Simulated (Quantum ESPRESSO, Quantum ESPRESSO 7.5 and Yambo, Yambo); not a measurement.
# CdS (Greenockite): Bethe-Salpeter spectra with Yambo

Wanted: excitons and ε₂ of CdS (Greenockite), with cost.

Program: Quantum ESPRESSO 7.5 and Yambo 5.3.0. Level of theory: PBE and many-body steps on it, plane waves. Results are calculated unless marked as measured.

## Step 1: The starting structure

Symmetry: P6_3mc, No. 186, hexagonal system. Conventional cell: a = 4.137 Å, b = 4.137 Å, c = 6.714 Å, α = 90.00°, β = 90.00°, γ = 120.00°. Nearest to Cd lie 4 S at 2.52 to 2.53 Å. Nearest to S lie 4 Cd at 2.52 to 2.53 Å. Farther neighbours and most contacts between anions are not listed.

The cell and positions come from the Crystallography Open Database and are kept as given unless a step says otherwise.

## Step 2: Empty states on the mesh, 3×3×2 mesh, 172 bands

This step: Quantum ESPRESSO 7.5; DFT, PBE, plane waves, norm-conserving pseudopotentials.

The sums over transitions need many empty states on a uniform mesh; this step solves for them.

Input file pw.in:

```
&control
  calculation = 'nscf'
  prefix = 'x'
  outdir = 'o'
  pseudo_dir = 'pseudo'
/
&system
  ibrav = 0
  nat = 4
  ntyp = 2
  ecutwfc = 94.0
  nbnd = 172
  force_symmorphic = .true.
/
&electrons
  conv_thr = 1e-9
  electron_maxstep = 80
  diago_full_acc = .true.
  diago_thr_init = 5e-6
/
ATOMIC_SPECIES
  Cd 112.41 Cd.upf
  S 32.06 S.upf
CELL_PARAMETERS angstrom
  4.1370000000 -0.0000000000 0.0000000000
  -2.0685000000 3.5827470955 0.0000000000
  0.0000000000 0.0000000000 6.7144000000
ATOMIC_POSITIONS crystal
  Cd 0.6666666667 0.3333333333 0.0000000000
  Cd 0.3333333333 0.6666666667 0.5000000000
  S 0.6666666667 0.3333333333 0.3750000000
  S 0.3333333333 0.6666666667 0.8750000000
K_POINTS automatic
  3 3 2 0 0 0
```

Command:

```sh
> OMP_NUM_THREADS=1 mpirun -n 8 pw.x -nk 4 -in pw.in > pw.out
```

The log of the run:

```text
Program PWSCF v.7.5 starts

     This program is part of the open-source Quantum ESPRESSO suite
     for quantum simulation of materials; please cite
         "P. Giannozzi et al., J. Phys.:Condens. Matter 21 395502 (2009);
         "P. Giannozzi et al., J. Phys.:Condens. Matter 29 465901 (2017);
         "P. Giannozzi et al., J. Chem. Phys. 152 154105 (2020);
     in publications or presentations arising from this work. More details at

     Atomic positions and unit cell read from directory:
     o/x.save/

     Message from routine setup:
[...]
37.7996  38.8198  39.0810  39.4437  40.3761  40.3774  40.5961  40.7104
     [... 10 further rows ...]
    71.2063  71.5376  71.7543  72.0912  72.5545  73.3488  73.4044  73.5601
    73.7562  74.3713  74.3817  74.9500

          k = 0.0000 0.3849-0.3081 ( 10356 PWs)   bands (ev):

     [... further k-points ...]

     highest occupied, lowest unoccupied level (ev):     6.9368    8.1553

     XML data file, pseudopotentials, collected wavefunctions

=------------------------------------------------------------------------------=
   JOB DONE.
=------------------------------------------------------------------------------=
```

Run time: 31 s. Hardware: 8 MPI ranks of Arm Neoverse V2, shared host; peak memory 1 GiB; 3.7 min of CPU time.

Numbers from this step:

| Quantity | Value |
| --- | --- |
| gap | 1.219 eV |
| k of the valence top | 0, 0, 0 |
| k of the conduction bottom | 0, 0, 0 |
| least direct gap | 1.219 eV |
| k points computed | 6 |
| lowest point of the top converged band, above the valence top | 67.8380 eV |

On this mesh the gap is 1.219 eV.

The density comes from a self-consistent run that is not shown.

## Step 3: Conversion and set-up

This step: Yambo 5.3.0; conversion and set-up on PBE, plane waves, norm-conserving pseudopotentials.

The states are converted to the many-body program's format and the q mesh is built.

Command:

```sh
> (cd o/x.save; p2y > p2y.log; mv SAVE ../..); yambo > setup.log
```

The log of the run:

```text
 Yambo, version 5.3.0

 [02] CORE Variables Setup
 =========================

  [02.01] Unit cells
  ==================

  Cell kind             :  HCP
  Atoms in the cell     :  Cd  S
  number of Cd atoms    :  2
  number of S  atoms    :  2

  List of atomic masses
  Mass of Cd    :  112.4100
  Mass of S     :  32.06000

  List of atomic coordinates    : [cc]
  Cd1       :  3.908898  2.256804  0.000000  order 1
  Cd2       : -0.39089E-09   4.5136       6.3442      order 2
  S1       :  3.908898  2.256804  4.758141  order 3
[...]
IBZ Q-points                                      :   6
 BZ  Q-points                                      :  18

 K/Q-points units:
 rlu = crystal or reduced units; cc = cartesian coordinates; iku = interal k-units

 Q [1]          [rlu]:  0.000000  0.000000  0.000000
 Q [2]          [rlu]:  0.000000  0.000000 -0.500000
 Q [3]          [rlu]:  0.12044E-16  0.33333       0.0000
 Q [4]          [rlu]:  0.12044E-16  0.33333     -0.50000
 Q [5]          [rlu]:  0.333333  0.333333  0.000000
 Q [6]          [rlu]:  0.333333  0.333333 -0.500000

  [03.01] X indexes
  =================

   [03.01.01] Sigma indexes
   ========================

 [06] Game Over & Game summary
```

## Step 4: Screening and self-energy, 3×3×2 mesh, 172 bands, screening to 129.3 eV

Now the one-shot GW correction: screening in the RPA, then the self-energy of the levels asked for.

This step: G0W0 on PBE, plane waves, norm-conserving pseudopotentials.

Input file gw1.in:

```
HF_and_locXC
gw0
dyson
ppa
em1d
rim_cut
RandQpts= 1000000
RandGvec= 1 RL
EXXRLvcs= 94 Ry
VXCRLvcs= 376 Ry
Chimod= "HARTREE"
% BndsRnXp
 1 | 172 |
%
NGsBlkXp= 9.5 Ry
% LongDrXp
 1 | 1 | 1 |
%
% GbndRnge
 1 | 172 |
%
DysSolver= "n"
ExtendOut
PPAPntXp= 27.21138 eV
% QPkrange
 1 | 1 | 25 | 28 |
%
```

Command:

```sh
> OMP_NUM_THREADS=1 mpirun -n 8 yambo -F gw1.in -J gw1 -C gw1 > gw1.log
```

The log of the run:

```text
 Yambo, version 5.3.0

 [02] CORE Variables Setup
 =========================

  [... cell, symmetries and grids as in the set-up ...]

  [02.05] Energies & Occupations
  ==============================

  [X] === General ===
  [X] Electronic Temperature                        :  0.000000  0.000000 [eV K]
  [X] Bosonic    Temperature                        :  0.000000  0.000000 [eV K]
  [X] Finite Temperature mode                       : no
  [X] El. density                                   :  0.52251E+24 [cm-3]
[...]
Sx RL components                                 :  10299

   QP @ state[ 1 ] K range                          :  1  1
   QP @ state[ 1 ] b range                          :  25  28
   GF energies kind                                 : Perdew, Burke & Ernzerhof(X)+Perdew, Burke & Ernzerhof(C)
   GF WF`s kind                                     : Perdew, Burke & Ernzerhof(X)+Perdew, Burke & Ernzerhof(C)
   Xs energies kind                                 : Perdew, Burke & Ernzerhof(X)+Perdew, Burke & Ernzerhof(C)
   Xs WF`s kind                                     : Perdew, Burke & Ernzerhof(X)+Perdew, Burke & Ernzerhof(C)

 [11] Game Over & Game summary
```

Numbers from this step:

- G0W0 gap on the points computed: 2.119 eV
- starting gap on the mesh: 1.219 eV
- k of the valence top: 0, 0, 0
- k of the conduction bottom: 0, 0, 0
- least direct G0W0 gap on the computed points: 2.119 eV

The gap on the mesh goes from 1.22 eV to 2.12 eV, a correction of +0.90 eV.

The gap opens by 0.900 eV; the next steps shift the empty bands rigidly by 0.900 eV. The exciton steps add spin-orbit coupling, which this shift does not hold.

## Step 5: Empty states on the mesh, 3×3×2 mesh, 98 bands

This step: Quantum ESPRESSO 7.5; DFT, PBE with spin-orbit coupling, plane waves, norm-conserving pseudopotentials.

pw.in: that of step 2 with these lines changed.

```diff
@@ -11,4 +11,6 @@
   ecutwfc = 94.0
-  nbnd = 172
+  nbnd = 98
   force_symmorphic = .true.
+  noncolin = .true.
+  lspinorb = .true.
 /
```

Command:

```sh
> OMP_NUM_THREADS=1 mpirun -n 8 pw.x -nk 4 -in pw.in > pw.out
```

The log of the run:

```text
[banner, memory and clock lines left out]
Program PWSCF v.7.5 starts

     Atomic positions and unit cell read from directory:
     o/x.save/

     Message from routine setup:
     using ibrav=0 with symmetry is DISCOURAGED, use correct ibrav instead

     bravais-lattice index     =            0
     lattice parameter (alat)  =       7.8178  a.u.
     unit-cell volume          =     671.5920 (a.u.)^3
     number of atoms/cell      =            4
     number of atomic types    =            2
     number of electrons       =        52.00
[...]
25.8966  25.8970

          k = 0.0000 0.0000-0.3081 ( 10360 PWs)   bands (ev):

[...]
27.6071  27.6075

          k = 0.0000 0.3849 0.0000 ( 10331 PWs)   bands (ev):

[...]
21.2860  21.3339  21.4011  21.4486  22.3782  22.5164  22.9363  23.0232
    23.5718  23.5788  23.7079  23.7115  24.3353  24.3490  24.5629  24.5945
    24.7311  24.7403

          k = 0.0000 0.3849-0.3081 ( 10356 PWs)   bands (ev):

     [... further k-points ...]

     highest occupied, lowest unoccupied level (ev):     6.9584    8.1616

     XML data file, pseudopotentials, collected wavefunctions
```

Run time: 24 s. Hardware: 8 MPI ranks; peak memory 1.2 GiB.

This step gave:

```
gap                                                           : 1.203 eV
k of the valence top                                          : 0, 0, 0
k of the conduction bottom                                    : 0, 0, 0
least direct gap                                              : 1.203 eV
k points computed                                             : 6
lowest point of the top converged band, above the valence top : 17.78 eV
```

On this mesh the gap is 1.203 eV.

The density comes from a self-consistent run that is not shown, made with spin-orbit coupling and fully relativistic files.

## Step 6: Conversion and set-up

This step: Yambo 5.3.0; conversion and set-up on PBE with spin-orbit coupling, plane waves, norm-conserving pseudopotentials.

Command:

```sh
> (cd o/x.save; p2y > p2y.log; mv SAVE ../..); yambo > setup.log
```

The log of the run:

```text
 Yambo, version 5.3.0

 [02] CORE Variables Setup
 =========================

  [02.01] Unit cells
  ==================

  Cell kind             :  HCP
  Atoms in the cell     :  Cd  S
  number of Cd atoms    :  2
  number of S  atoms    :  2

  List of atomic masses
  Mass of Cd    :  112.4100
  Mass of S     :  32.06000

  List of atomic coordinates    : [cc]
  Cd1       :  3.908898  2.256804  0.000000  order 1
  Cd2       : -0.39089E-09   4.5136       6.3442      order 2
  S1       :  3.908898  2.256804  4.758141  order 3
[...]
IBZ Q-points                                      :   6
 BZ  Q-points                                      :  18

 K/Q-points units:
 rlu = crystal or reduced units; cc = cartesian coordinates; iku = interal k-units

 Q [1]          [rlu]:  0.000000  0.000000  0.000000
 Q [2]          [rlu]:  0.000000  0.000000 -0.500000
 Q [3]          [rlu]:  0.12044E-16  0.33333       0.0000
 Q [4]          [rlu]:  0.12044E-16  0.33333     -0.50000
 Q [5]          [rlu]:  0.333333  0.333333  0.000000
 Q [6]          [rlu]:  0.333333  0.333333 -0.500000

  [03.01] X indexes
  =================

   [03.01.01] Sigma indexes
   ========================

 [06] Game Over & Game summary
```

(Continued in part 2 of 2.)

[Paths, hosts, dates, memory and timing lines, banners, echoed tables and standing remarks are left out of the program output.]

[Logs are printed without paths, hosts, clocks, repeated set-up lines and the standing remarks that a program may print on its own settings, such as how far it seeks lower states.]

[Runs of the session that timed out or met a known fault of the program may be left out.]

[Hosts, paths, dates, database ids (printed as entryN), source tags and the programs' standing remarks are cut or masked in the printed files.]
